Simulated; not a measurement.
Method: DFT PBE, scalar-relativistic, plane waves, PAW. All cells share a 420 eV cutoff and Γ-centred k meshes spaced at most about 0.3 Å⁻¹ (about 0.25 or finer for metals, 2π included). No spin polarisation.

All energies are static (0 K, no zero-point motion).

Task: Which of these relaxed structures of In₃GaN₄ is the lowest in energy?
A.

Space group P3m1 (No. 156). a = 3.491 Å, b = 3.491 Å, c = 11.366 Å, α = 90.00°, β = 90.00°, γ = 120.00°
```csv
atom,site,symmetry,x,y,z
In,1a,3m.,0.0000,0.0000,0.7495
In,1b,3m.,0.3333,0.6667,0.0088
In,1b,3m.,0.3333,0.6667,0.4901
Ga,1a,3m.,0.0000,0.0000,0.2466
N,1a,3m.,0.0000,0.0000,0.0748
N,1a,3m.,0.0000,0.0000,0.5578
N,1b,3m.,0.3333,0.6667,0.2963
N,1b,3m.,0.3333,0.6667,0.8170
```

B.

Space group P-43m (No. 215). a = 4.922 Å, b = 4.922 Å, c = 4.922 Å, α = 90.00°, β = 90.00°, γ = 90.00°
| atom | site | symmetry | x | y | z |
| --- | --- | --- | --- | --- | --- |
| In | 3c | -42.m | 0.5000 | 0.0000 | 0.5000 |
| Ga | 1a | -43m | 0.0000 | 0.0000 | 0.0000 |
| N | 4e | .3m | 0.2347 | 0.7653 | 0.7653 |

C.

Space group Pm-3m (No. 221). a = 4.624 Å, b = 4.624 Å, c = 4.624 Å, α = 90.00°, β = 90.00°, γ = 90.00°
```tsv
atom	site	symmetry	x	y	z
In	3c	4/mm.m	0.5000	0.5000	0.0000
Ga	1a	m-3m	0.0000	0.0000	0.0000
N	3d	4/mm.m	0.0000	0.0000	0.5000
N	1b	m-3m	0.5000	0.5000	0.5000
```

D.

Space group Cmmm (No. 65). a = 6.568 Å, b = 9.154 Å, c = 3.293 Å, α = 90.00°, β = 90.00°, γ = 90.00°
```csv
atom,site,symmetry,x,y,z
In,4e,..2/m,0.2500,0.2500,0.0000
In,2d,mmm,0.0000,0.0000,0.5000
Ga,2c,mmm,0.5000,0.0000,0.5000
N,4g,2mm,0.7542,0.0000,0.0000
N,4j,m2m,0.5000,0.7756,0.5000
```

Result: B. The next of these, A, lies 15 meV/atom higher. Counting N atoms around Ga and In (those within 1.25 times the shortest such distance or 1.15 times the sum of covalent radii; a plus sign parts nearer from farther groups; the shortest distance is added where it is long for a bond; a slash parts the counts of unlike sites): B has In 4, Ga 4; A has In 4, Ga 4; D has In 4+2/6, Ga 2+4; C has In 6, Ga 6 from 2.3 Å. Origin: A, reached from a Materials Project cell; B, C and D, invented.

The k mesh leaves some 4 meV/atom of noise in the energy of each metallic cell. Cells relaxed within their symmetry can be saddle points. Some structure types and database cells were kept out of the candidates from the start, so a known form may be missing.
